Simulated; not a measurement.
Write a Python script for the program's Python interface that makes a comparison of enthalpies under pressure of two structures of Li3Zn. Level of theory (first run): r2SCAN, PAW, cutoff 500 eV, 5×5×5 k-points, cold smearing of 0.05 eV.

`transition_li3zn.py`:
```python
"""Pressure at which two phases of Li3Zn cross."""

import warnings

import dft
import numpy as np


def cu3au(first, second, a):
    return (
        dft.Lattice.cubic(a)
        .space_group(221)
        .atom(first, [0, 0, 0])
        .atom(second, [0, 0.5, 0.5])
    )


def reo3(first, second, a):
    return (
        dft.Lattice.cubic(a)
        .space_group(221)
        .atom(first, [0, 0, 0])
        .atom(second, [0.5, 0, 0])
    )


def solve(name, crystal, pressure=0.0):
    calc = (
        crystal.calculation()
        .basis(500)  # a bare number is in eV
        .scf(lower_state_search="off", self_checks="low")
        .accuracy("medium")  # preset for grids and thresholds
        .functional("r2scan")
        .kpoints(spacing=0.39)
        .occupations("cold", width=0.05)  # the run then minimises F = E - TS
    )
    calc = calc.relax(force_tolerance=0.02, max_steps=60, cell=True, pressure=pressure)
    return calc.run()


def volume_per_atom(outcome):
    return abs(np.linalg.det(outcome.lattice.cell_ang)) / len(outcome.lattice.sites)


def main() -> None:
    warnings.simplefilter("ignore", dft.DeckWarning)

    phases = {}
    phases["Cu3Au"] = cu3au("Zn", "Li", 4.0)
    phases["ReO3"] = reo3("Zn", "Li", 4.36)

    # enthalpy per atom at each pressure
    pressures = [0, 15, 30, 45]
    enthalpy, volume = {name: [] for name in phases}, {name: [] for name in phases}
    for p in pressures:
        for name, crystal in phases.items():
            o = solve(name, crystal, pressure=p)
            volume[name].append(volume_per_atom(o))
            enthalpy[name].append(o.report["energy_sigma0_ev"] / len(o.lattice.sites) + p * volume[name][-1] / 160.21766)
    gap = np.array(enthalpy["ReO3"]) - np.array(enthalpy["Cu3Au"])
    rows = [(p, va, vb, 1000 * d) for p, va, vb, d in zip(pressures, volume["Cu3Au"], volume["ReO3"], gap)]
    print("| P (GPa) | V Cu3Au (A^3/atom) | V ReO3 (A^3/atom) | H(ReO3) - H(Cu3Au) (meV/atom) |")
    print("| --- | --- | --- | --- |")
    for row in rows:
        print(f"| {row[0]:d} | {row[1]:.3f} | {row[2]:.3f} | {row[3]:+.1f} |")
    crossings = [p0 - g0 * (p1 - p0) / (g1 - g0) for p0, p1, g0, g1 in zip(pressures, pressures[1:], gap, gap[1:]) if g0 * g1 < 0]
    print("crossing near", [round(float(p), 1) for p in crossings], "GPa") if crossings else print("no crossing in this range")


if __name__ == "__main__":
    main()
```

```console
$ python transition_li3zn.py
| P (GPa) | V Cu3Au (A^3/atom) | V ReO3 (A^3/atom) | H(ReO3) - H(Cu3Au) (meV/atom) |
| --- | --- | --- | --- |
| 0 | 16.670 | 32.791 | +475.9 |
| 15 | 11.853 | 18.827 | +1386.8 |
| 30 | 10.097 | 15.231 | +1941.4 |
| 45 | 9.057 | 13.266 | +2375.4 |
no crossing in this range
```

Reading the output:
- These settings explore the input space; cutoff and mesh may be short of convergence.
- At a fixed pressure a relaxation lowers the enthalpy F + PV, while F alone can rise.
- For the metals among these phases the mesh is modest: differences between phases can be off by up to 40 meV an atom.
- Only these two structures are compared, at zero temperature and with their symmetry kept; either may be hypothetical, and another phase may be lower than both. Differences under about 40 meV an atom lie within the error of mesh and functional.
- The cells are prototypes set up for this calculation and needn't exist.
- The whole script took 86 s on 1 thread of Arm Neoverse V2, with other jobs on the host, peak memory 0.72 GiB.

(Lines on the test bed's own set-up are left out of the output.)
